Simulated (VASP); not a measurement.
Runs of VASP 6.6.1 on CoP. Symmetry: Fm-3m, No. 225, cubic system. Conventional cell: a = 4.622 Å, b = 4.622 Å, c = 4.622 Å, α = 90.00°, β = 90.00°, γ = 90.00°. Around Co (site symmetry m-3m) lie 6 P at 2.31 Å. Around P (site symmetry m-3m) lie 6 Co at 2.31 Å. The cell was built by a generator and needn't be a form met in nature.

```csv
screening parameter,monkhorst-Pack mesh,other keys,gap on the mesh (eV),pressure (GPa),moment (μB)
0.3,-,-,none,-1.2,0.21
0.15,-,-,none,(b),0.21
0.2,-,-,none,(a),0.21
0.1,yes,shifted = yes,-,-2.2,0.21
0.4,-,-,none,-0.5,0.22
```

Alike in all rows: task single point; level HSE(alpha, omega); potentials or basis VASP PAW PBE potentials, release 64 (Co, P); spin collinear, ferromagnetic start; cell as given; k mesh 5 × 5 × 5; cutoff (eV) 520; smearing fermi-dirac 0.05 eV; the mesh is coarse, so values aren't converged.

Problem. Fill in the values left out.

Solution. (a) -1.6; (b) -1.9.

Caveats: all runs use coarse meshes; the PAW data sets were made with another functional, which shifts forces and pressure a little.

A gap of «none» marks a metal or a gap under the smearing width.

Cost: 5 timed runs behind this (HSE(alpha single point; inputs of 2 atoms) took 5.7 to 7 min of wall time each (median 6.1 min), on one MPI rank of Intel Xeon Platinum 8488C (Sapphire Rapids). Launch command: `mpirun -np 1 vasp_std > vasp.out`. The hosts were shared, so the times are rough.
